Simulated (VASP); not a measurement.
# GeH (P-3m1) in VASP: single point with PBE

Aim: the single point of GeH with PBE.

Everything below comes from runs of VASP 6.6.1. Logs are shortened: lines on timing, memory, paths and dates and some standing lists are left out, and cuts for length are marked.

### Step 1. The crystal as given

The structure is trigonal, space group P-3m1 (No. 164). The conventional cell has a = 4.070 Å, b = 4.070 Å, c = 5.660 Å, α = 90.00°, β = 90.00°, γ = 120.00°. Around Ge (site symmetry 3m) lie 1 H at 1.55 Å. H (site symmetry 3m) has 1 Ge at 1.55 Å as nearest neighbours.

Measurements of this composition are mostly on another form, of space group No. 186.

### Step 2. Single point, PBE

INCAR reads:

```
SYSTEM = GeH
  PREC = Accurate
  ENCUT = 520
  EDIFF = 1E-7
  ISMEAR = 0
  SIGMA = 0.05
  LREAL = .FALSE.
  LASPH = .TRUE.
  NELM = 100
  ALGO = Fast
  ISIF = 2
  LWAVE = .FALSE.
  LCHARG = .FALSE.
  GGA = PE
  NBANDS = 23
```

KPOINTS reads:

```
Automatic mesh
0
G
  6 6 4
  0 0 0
```

POSCAR reads:

```
GeH
1.0
    4.0701620000      0.0000000000      0.0000000000
   -2.0350810000      3.5248640000      0.0000000000
    0.0000000000      0.0000000000      5.6600130000
Ge H
2 2
Direct
    0.3333330000      0.6666670000      0.5648020000
    0.6666670000      0.3333330000      0.4351980000
    0.3333330000      0.6666670000      0.8386330000
    0.6666670000      0.3333330000      0.1613670000
```

Potentials or basis: VASP PAW PBE potentials, release 64 (Ge_d, H).

On the command line:

```
cat potpaw_PBE.64/Ge_d/POTCAR potpaw_PBE.64/H/POTCAR > POTCAR
mpirun -np 1 vasp_std > vasp.out
```

OUTCAR:

```text
SYSTEM = GeH
   PREC = Accurate
   ENCUT = 520
   EDIFF = 1E-7
   ISMEAR = 0
   LREAL = .FALSE.
   LASPH = .TRUE.
   NELM = 100
   ISIF = 2
   GGA = PE

 ion  position               nearest neighbor table
   1  0.333  0.667  0.565-   3 1.55   2 2.46   2 2.46   2 2.46
   2  0.667  0.333  0.435-   4 1.55   1 2.46   1 2.46   1 2.46
   3  0.333  0.667  0.839-   1 1.55
   4  0.667  0.333  0.161-   2 1.55

  LATTYP: Found a hexagonal cell.
 ALAT       =     4.0701620000
 C/A-ratio  =     1.3906112337

  Lattice vectors:

 A1 = (   4.0701620000,   0.0000000000,   0.0000000000)
 A2 = (  -2.0350810000,   3.5248640000,   0.0000000000)
 A3 = (   0.0000000000,   0.0000000000,   5.6600130000)

Analysis of symmetry for initial positions (statically):
=====================================================================
 Subroutine PRICEL returns:
 Original cell was already a primitive cell.

 Routine SETGRP: Setting up the symmetry group for a
 hexagonal supercell.

 Subroutine GETGRP returns: Found 12 space group operations
 (whereof 12 operations were pure point group operations)
 out of a pool of 24 trial point group operations.

The static configuration has the point symmetry D_3d.

Analysis of symmetry for dynamics (positions and initial velocities):
=====================================================================
 Subroutine PRICEL returns:
 Original cell was already a primitive cell.

 Routine SETGRP: Setting up the symmetry group for a
 hexagonal supercell.

 Subroutine GETGRP returns: Found 12 space group operations
 (whereof 12 operations were pure point group operations)
 out of a pool of 24 trial point group operations.

The dynamic configuration has the point symmetry D_3d.

 Subroutine INISYM returns: Found 12 space group operations
 (whereof 12 operations are pure point group operations),
 and found     1 'primitive' translations

----------------------------------------------------------------------------------------

                                     Primitive cell

  volume of cell :      81.2029

  direct lattice vectors                    reciprocal lattice vectors
     4.070162000  0.000000000  0.000000000     0.245690466  0.141849444  0.000000000
    -2.035081000  3.524864000  0.000000000     0.000000000  0.283698889  0.000000000
     0.000000000  0.000000000  5.660013000     0.000000000  0.000000000  0.176678039

[... 85 lines left out ...]
   NELM   =    100;   NELMIN=  2; NELMDL= -5     # of ELM steps
   EDIFF  = 0.1E-06   stopping-criterion for ELM
   LREAL  =      F    real-space projection
   EDIFFG = 0.1E-05   stopping-criterion for IOM
   NSW    =      0    number of steps for IOM
   IBRION =     -1    ionic relax: 0-MD 1-quasi-New 2-CG
   NFREE  =      0    steps in history (QN), initial steepest desc. (CG)
   ISIF   =      2    stress and relaxation
   ISYM   =      2    0-nonsym 1-usesym 2-fastsym
   POTIM  = 0.5000    time-step for ionic-motion
   TEBEG  =    0.0;   TEEND  =   0.0 temperature during run
   PSTRESS=    0.0 pullay stress
   NELECT =      30.0000    total number of electrons
   NUPDOWN=      -1.0000    fix difference up-down
   EMIN   =  10.00;   EMAX   =-10.00  energy-range for DOS
   EFERMI =   0.00;   METHOD = LEGACY
   ISMEAR =     0;   SIGMA  =   0.05  broadening in eV -4-tet -1-fermi 0-gaus
   EFERMI_NEDOS =   21; number of points for ismear=-14 and -15
   IALGO  =     68    algorithm
   IMIX   =      4    mixing-type and parameters
     AMIX     =   0.40;   BMIX     =  1.00
     AMIX_MAG =   1.60;   BMIX_MAG =  1.00
  volume/ion in A,a.u.               =      20.30       137.00
  Fermi-wavevector in a.u.,A,eV,Ry     =   1.174694  2.219850 18.774761  1.379906
  Thomas-Fermi vector in A             =   2.311087
   LORBIT       =      0    0 simple, 1 ext, 2 COOP (PROOUT), +10 PAW based schemes
   GGA     = PE    functional components
   LHFCALC =     F    Hartree Fock is set to
   AEXX    =    0.0000 exact exchange contribution
   IVDW    =     0    specifies the selected vdW correction
   LEPSILON=     F    determine dielectric tensor
   LRPA    =     F    only Hartree local field effects (RPA)
 non-spin polarized calculation
 RMM-DIIS sequential band-by-band and
 Gauss-broadening in eV      SIGMA  =   0.05
  energy-cutoff  :      520.00
  volume of cell :       81.20
 maximum number of plane-waves:      2200
   NGX = 15   NGY = 15   NGZ = 21

 number of electron      29.9999991 magnetization

 Free energy of the ion-electron system (eV)
  ---------------------------------------------------
  ext. energy  EPLUGINS =         0.00000000
  ---------------------------------------------------
  free energy    TOTEN  =       -15.40044623 eV

  energy without entropy =      -15.40044623  energy(sigma->0) =      -15.40044623

 E-fermi :   0.8403     XC(G=0):  -7.5237

 val. band max:        0.6014687383   @ k =   0.0000   0.0000   0.5000
 cond. band min:       1.4414597599   @ k =   0.0000   0.0000   0.5000
 fundamental gap:      0.8399910215
 Fermi energy:         0.8402545946

 k-point     1 :       0.0000    0.0000    0.0000
  band No.  band energies     occupation
      1     -23.3988      2.00000
      2     -23.3988      2.00000
      3     -23.3308      2.00000
      4     -23.3308      2.00000
      5     -23.3058      2.00000
      6     -23.2571      2.00000
[... 613 lines left out ...]
     22       8.5896      0.00000
     23       8.6917      0.00000

------------------------ aborting loop because EDIFF is reached ----------------------------------------

  FORCE on cell =-STRESS in cart. coord.  units (eV):
  Direction    XX          YY          ZZ          XY          YZ          ZX
  --------------------------------------------------------------------------------------
  -------------------------------------------------------------------------------------
  Total       -0.0017708     -0.0017708      0.0207864      0.0000000      0.0000000     -0.0000000
  in kB       -0.0349397     -0.0349397      0.4101276      0.0000000      0.0000000     -0.0000000
  external PRESSURE =       0.1134161 kB  Pullay stress =       0.0000000 kB

 VOLUME and BASIS-vectors are now :
 -----------------------------------------------------------------------------
  energy-cutoff  :      520.00
  volume of cell :       81.20
      direct lattice vectors                 reciprocal lattice vectors
     4.070162000  0.000000000  0.000000000     0.245690466  0.141849444  0.000000000
    -2.035081000  3.524864000  0.000000000     0.000000000  0.283698889  0.000000000
     0.000000000  0.000000000  5.660013000     0.000000000  0.000000000  0.176678039

 POSITION                                       TOTAL-FORCE (eV/Angst)
 -----------------------------------------------------------------------------------
     -0.00000      2.34991      3.19679        -0.000000      0.000000      0.000744
      2.03508      1.17495      2.46323         0.000000     -0.000000     -0.000744
     -0.00000      2.34991      4.74667        -0.000000     -0.000000     -0.007479
      2.03508      1.17495      0.91334         0.000000      0.000000      0.007479
 -----------------------------------------------------------------------------------
    total drift:                                0.000000      0.000000      0.000000

  FREE ENERGIE OF THE ION-ELECTRON SYSTEM (eV)
  ---------------------------------------------------
  free  energy   TOTEN  =       -15.4004462299 eV

  energy  without entropy=      -15.4004462299  energy(sigma->0) =      -15.40044623
```

OSZICAR:

```text
N       E                     dE             d eps       ncg     rms          rms(c)
DAV:   1     0.231028410881E+03    0.23103E+03   -0.15702E+04  1266   0.280E+03
DAV:   2     0.214826898425E+02   -0.20955E+03   -0.19991E+03  1132   0.657E+02
DAV:   3    -0.143345591823E+02   -0.35817E+02   -0.35644E+02  1321   0.153E+02
DAV:   4    -0.159112466920E+02   -0.15767E+01   -0.15762E+01  1237   0.378E+01
DAV:   5    -0.159442346318E+02   -0.32988E-01   -0.32987E-01  1349   0.598E+00    0.522E+00
RMM:   6    -0.155569303408E+02    0.38730E+00   -0.14411E-01  1427   0.235E+00    0.294E+00
RMM:   7    -0.154004163109E+02    0.15651E+00   -0.34225E-01  1570   0.292E+00    0.453E-01
RMM:   8    -0.154022631346E+02   -0.18468E-02   -0.34078E-02  1461   0.126E+00    0.312E-01
RMM:   9    -0.153996554293E+02    0.26077E-02   -0.81504E-03  1437   0.828E-01    0.113E-01
RMM:  10    -0.154003796094E+02   -0.72418E-03   -0.21583E-03  1671   0.381E-01    0.275E-02
RMM:  11    -0.154004419524E+02   -0.62343E-04   -0.36127E-04  1492   0.176E-01    0.168E-02
RMM:  12    -0.154004459742E+02   -0.40218E-05   -0.80268E-05  1706   0.680E-02    0.103E-02
RMM:  13    -0.154004465113E+02   -0.53706E-06   -0.13565E-05  1480   0.310E-02    0.122E-03
RMM:  14    -0.154004461486E+02    0.36271E-06   -0.30172E-06  1571   0.166E-02    0.220E-03
RMM:  15    -0.154004462299E+02   -0.81327E-07   -0.70872E-07  1339   0.694E-03
   1 F= -.15400446E+02 E0= -.15400446E+02  d E =-.588433E-13
```

stdout:

```text
POSCAR found type information on POSCAR GeH
 POSCAR found :  2 types and       4 ions
 scaLAPACK will be used
 LDA part: xc-table for (Slater+PW92), standard interpolation
 POSCAR, INCAR and KPOINTS ok, starting setup
 FFT: planning ... GRIDC
 FFT: planning ... GRID_SOFT
 FFT: planning ... GRID
 WAVECAR not read
 entering main loop
```

It took 25 s on 1 thread of Intel Xeon 6975P-C (Granite Rapids), shared host; peak memory 0.19 GiB.

What came out:

* Free energy: -15.4004 eV
* Pressure: 0.0 GPa
* Largest force: 0.007 eV/Å
* Band gap on the k mesh: 0.84 eV, direct

Forces in eV/Å, atoms in the order of the input:
```
Ge   0.000  0.000  0.001
Ge   0.000  0.000 -0.001
H    0.000  0.000 -0.007
H    0.000  0.000  0.007
```

A k mesh can miss the band edges. As with any semilocal functional, this PBE gap is likely too small.
